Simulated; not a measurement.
# Structure relaxation of TiW

All numbers below come from an electronic-structure code, DFT PBE, scalar-relativistic, plane waves, PAW. Cutoff 420 eV, Γ-centred k mesh, Gaussian smearing, no spin polarisation in the final step.

TiW was placed on the rock salt structure type (Fm-3m, No. 225), with Ti in place of Na, W in place of Cl, at a guessed volume.

```
CELL_PARAMETERS angstrom
0.00000 2.53007 2.53007
2.53007 0.00000 2.53007
2.53007 2.53007 0.00000
ATOMIC_POSITIONS crystal
Ti 0.00000 0.00000 0.00000
W 0.50000 0.50000 0.50000
```

Cell and atoms relax at zero pressure; the relaxation can't lower the symmetry of the start. After a coarse first stage the cell is made exact in the group found at 0.06 Å.

The zero of energy is the elements' standard structures at the same level; no fitted shifts are applied.

Task: Describe the relaxed structure.

Result: It keeps Fm-3m (No. 225). The result has the rock salt structure. Conventional cell: a = 5.240 Å. Ti has 6 W at 2.62 Å; W has 6 Ti at 2.62 Å.

Space group Fm-3m (No. 225). a = 5.240 Å, b = 5.240 Å, c = 5.240 Å, α = 90.00°, β = 90.00°, γ = 90.00°
```json
{"atom": "Ti", "site": "4a", "symmetry": "m-3m", "x": "0.0000", "y": "0.0000", "z": "0.0000"}
{"atom": "W", "site": "4b", "symmetry": "m-3m", "x": "0.5000", "y": "0.0000", "z": "0.0000"}
```

Task: What are its volume, energy, density and gap?

Result: The volume per atom is 17.98 Å³. The density is 10.70 g/cm³ and the energy over the elements is 1.12 eV/atom. The gap on the 18×18×18 mesh is 0 eV (a metal).

The final run used a 18×18×18 mesh on its 2-atom cell and 0.10 eV smearing. For metals, differences of a few meV/atom aren't resolved. Spin–orbit coupling is left out. Symmetry constrained the relaxation, so the result can be a saddle point.

Cost: 3 runs of about 0.36 core-minutes in all, on Arm Neoverse V2 (shared hosts).